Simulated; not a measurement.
Computed with an electronic-structure code, DFT PBE, scalar-relativistic, plane waves, PAW. All cells share a 420 eV cutoff and Γ-centred k meshes spaced at most about 0.3 Å⁻¹ (about 0.25 or finer for metals, 2π included). No spin polarisation.

These are static total energies at zero pressure.

Task: Which of these relaxed structures of In6GeO is the lowest in energy?
A.

```
CELL_PARAMETERS angstrom
8.46721 0.00000 0.00000
-4.23360 7.33282 0.00000
0.00000 0.00000 3.73448
ATOMIC_POSITIONS crystal
In 0.79217 0.20783 0.00000
In 0.79217 0.58433 0.00000
In 0.41567 0.20783 0.00000
In 0.20783 0.79217 0.00000
In 0.20783 0.41567 0.00000
In 0.58433 0.79217 0.00000
Ge 0.00000 0.00000 0.50000
O 0.00000 0.00000 0.00000
```

B.

```
CELL_PARAMETERS angstrom
3.55294 -5.30761 0.00000
3.55294 5.30761 0.00000
-3.47774 0.00000 5.25178
ATOMIC_POSITIONS crystal
In 0.87570 0.87570 0.30162
In 0.46079 0.46079 0.62826
In 0.15855 0.49738 0.03840
In 0.49738 0.15855 0.03840
In 0.54735 0.00269 0.54420
In 0.00269 0.54735 0.54420
Ge 0.95221 0.95221 0.89668
O 0.50125 0.50125 0.00690
```

C.

```
CELL_PARAMETERS angstrom
3.35542 1.93726 4.91571
-3.35542 1.93726 4.91571
0.00000 -3.87451 4.91571
ATOMIC_POSITIONS crystal
In 0.43866 0.01399 0.77942
In 0.01399 0.77942 0.43866
In 0.22058 0.56134 0.98601
In 0.98601 0.22058 0.56134
In 0.56134 0.98601 0.22058
In 0.77942 0.43866 0.01399
Ge 0.50000 0.50000 0.50000
O 0.00000 0.00000 0.00000
```

Result: B. The next of these, C, lies 80 meV/atom higher. Forms: B Cm; C R-3; A P6/mmm. Counting Ge or In atoms around O (for each partner element, those within 1.25 times its shortest distance or 1.15 times the sum of covalent radii, where it is the nearest in units of that sum or under 1.3; the shortest distance is added where it is long for a bond): B has O 4; C has O 6 from 2.5 Å; A has O 2. Origin: A and C, invented; B, invented, then shaken at random and relaxed again.

Cells relaxed within their symmetry can be saddle points. Some structure types and database cells were kept out of the candidates from the start, so a known form may be missing.
